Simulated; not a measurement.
Free-standing sheet of GaN (a trial structure of the honeycomb type), cell area 8.904 Å²:

```xyz
2
Lattice="3.2065 0.0000 0.0000 -1.6032 2.7769 0.0000 0.0000 0.0000 28.0000" Properties=species:S:1:pos:R:3 pbc="T T F"
Ga    0.0000    1.8513   14.0000
N     1.6032    0.9256   14.0000
```

Computed with an electronic-structure code, DFT PBE+D3(BJ), scalar-relativistic, plane waves, PAW. Plane waves to 420 eV, a k mesh through Γ of 12×12×1 on the computed 2-atom cell and Gaussian smearing (0.02 eV); no spin polarisation. The sheet is isolated along c (Coulomb cut-off).

In an external field along +c, atoms held, its energy changes by -2.539 meV a cell at +0.2 V/Å and by -2.539 meV at −0.2 V/Å.

**Question.** What dipole and polarisability along c does the sheet have?

**Answer.** ΔE = −pF − αF²/2. The odd part gives p = −[ΔE(+F) − ΔE(−F)]/(2F) = 0.0000 e·Å a cell (none within the accuracy). The even part gives α = −[ΔE(+F) + ΔE(−F)]/F² = 0.1270 e·Å²/V.

**Question.** What thickness does that polarisability stand for?

**Answer.** α/(ε0·A) = 0.1270 × 180.95/8.904 = 2.58 Å. For a slab of thickness t and dielectric constant ε this equals t(1 − 1/ε), so it is the thickness over which the sheet would screen the field wholly.

**Question.** Predict the energy change at +0.35 V/Å.

**Answer.** −p·0.35 − α·0.35²/2 = -7.78 meV; the calculation gives -7.78 meV, so the response is still linear.

Cost: 4 runs of about 2.6 core-minutes in all, on AMD EPYC 7R43 (Zen 3), Intel Xeon Platinum 8488C (Sapphire Rapids) (shared hosts).